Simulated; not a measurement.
Two states of CoF2

```yaml
crystal:
  lattice:
    - [4.90687, 0.00000, 0.00000]
    - [0.00000, 4.90687, 0.00000]
    - [0.00000, 0.00000, 3.22554]
  atoms:
    - { symbol: Co, position: [0.00000, 0.00000, 0.00000] }
    - { symbol: Co, position: [0.50000, 0.50000, 0.50000] }
    - { symbol: F, position: [0.30400, 0.30400, 0.00000] }
    - { symbol: F, position: [0.69600, 0.69600, 0.00000] }
    - { symbol: F, position: [0.80400, 0.19600, 0.50000] }
    - { symbol: F, position: [0.19600, 0.80400, 0.50000] }
```

Level: PBE; 420 eV; 5×5×7 Γ-centred mesh; fermi-dirac occupations (width 0.0463 eV); the program, fixed geometry.

State A: Co1 up, Co2 up (collinear spin). State B: Co1 up, Co2 down (collinear spin).

Q: Which state is lower, and how do they differ?

A: State B is lower by 7.6 meV an atom at zero smearing.

```json
{"state": "A", "free energy (meV/atom)": "7.6", "largest moment in a small sphere (μB)": "2.61", "net moment (μB/cell)": "6.00", "gap on mesh (eV)": "0.51", "pressure (GPa)": "-5.9", "largest force (eV/Å)": "0.07"}
{"state": "B", "free energy (meV/atom)": "0.0", "largest moment in a small sphere (μB)": "2.56", "net moment (μB/cell)": "0.00", "gap on mesh (eV)": "0.64", "pressure (GPa)": "-6.1", "largest force (eV/Å)": "0.06"}
```

Origin: a known structure type with other elements, at an estimated volume, so it need not be a known compound. Caveats: gaps of Fe, Co and Ni magnets come out low on these datasets; an odd or shifted mesh can miss the band edges, so this level's true gap may be smaller.

Time and hardware: of two timed runs behind this (inputs of 6 atoms), the shorter needed 93 s of wall time and the longer 1.9 min, on one thread (processor not recorded). The program was a development build.
